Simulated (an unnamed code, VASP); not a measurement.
## MgZnO2 in VASP and in the unnamed code

POSCAR

```
MgZnO2
1.0
    1.6137571176      0.9317031063      5.2363915757
   -1.6137571176      0.9317031063      5.2363915757
    0.0000000000     -1.8634062125      5.2363915757
Mg Zn O
1 1 2
Direct
    1.0012440451      0.0012440451      0.0012440451
    0.4992153593      0.4992153593      0.4992153593
    0.3738385717      0.3738385717      0.3738385717
    0.8757020238      0.8757020238      0.8757020238
```

File INCAR.step1:

```
SYSTEM = MgZnO2
  PREC = Accurate
  ENCUT = 520
  ISMEAR = 0
  SIGMA = 0.01
  LREAL = .FALSE.
  LASPH = .TRUE.
  NELM = 100
  NBANDS = 21
  GGA = PE
  ALGO = Normal
  EDIFF = 1E-4
  LWAVE = .TRUE.
  LCHARG = .FALSE.
```

The input INCAR.step2:

```
SYSTEM = MgZnO2
  PREC = Accurate
  ENCUT = 520
  EDIFF = 1E-6
  ISMEAR = 0
  SIGMA = 0.01
  LREAL = .FALSE.
  LASPH = .TRUE.
  NELM = 100
  ALGO = Normal
  ISIF = 2
  LWAVE = .FALSE.
  LCHARG = .TRUE.
  METAGGA = R2SCAN
  LMIXTAU = .TRUE.
  LELF = .TRUE.
  LVHAR = .TRUE.
  NBANDS = 21
  ISTART = 1
```

File KPOINTS:

```
Automatic mesh
0
G
  6 6 6
  0 0 0
```

Input for the unnamed code:

```yaml
crystal:
  lattice:
    - [1.6137571176, 0.9317031063, 5.2363915757]
    - [-1.6137571176, 0.9317031063, 5.2363915757]
    - [0.0, -1.8634062125, 5.2363915757]
  atoms:
    - { symbol: Mg, position: [1.0012440451, 0.0012440451, 0.0012440451] }
    - { symbol: Zn, position: [0.4992153593, 0.4992153593, 0.4992153593] }
    - { symbol: O, position: [0.3738385717, 0.3738385717, 0.3738385717] }
    - { symbol: O, position: [0.8757020238, 0.8757020238, 0.8757020238] }
kpoints:
  mp_grid: { grid: [6, 6, 6] }
hamiltonian:
  xc: r2scan
scf:
  occupations: { method: fixed }
  n_extra_bands: 5
output:
  forces: true
  stress: true
  eigenvalues: true
```

The cell was built by a generator and needn't be a form met in nature.

Alike in both runs: task single point; functional r2SCAN; k mesh 6 × 6 × 6; no spin polarisation.

|  | VASP | unnamed code |
| --- | --- | --- |
| version | VASP 6.6.1 | unnamed code |
| potentials or method | VASP PAW PBE potentials, release 64 (Mg, Zn, O) | plane waves, PAW |
| plane-wave cutoff (eV) | 520 | 500 |
| occupations | gaussian, width 0.01 eV | fixed |
| valence electrons in the cell | 26 | 34 |

```csv
,VASP,unnamed code,unnamed code less VASP
gap on the k mesh at the Fermi level (eV),2.21,2.22,+0.008
pressure (GPa),0.2,0.0,-0.20
rms of the force components (eV/Å),0.032,0.000,-0.0322
```

Atom by atom the forces differ by 0.032 eV/Å (rms over components). The two sets of potentials don't hold the same shells in valence.

Caveats: the PAW data sets were made with another functional, which shifts forces and pressure a little (VASP). A k mesh can miss the band edges. r2SCAN opens gaps a little over a GGA but as a rule still falls short of measured ones.

Run times:

- unnamed code: 3.4 s of wall time on 4 threads of an Arm Neoverse V1, started by `dft run input.yaml --threads 4 --pin off --max-ram 3686MiB --backend cpu --events-out ev --progress --plain --runs-dir out`.

Each time is that of a single run on a host shared with other jobs, which can slow it. A run may also have computed things that aren't shown. The unnamed code was a development build.
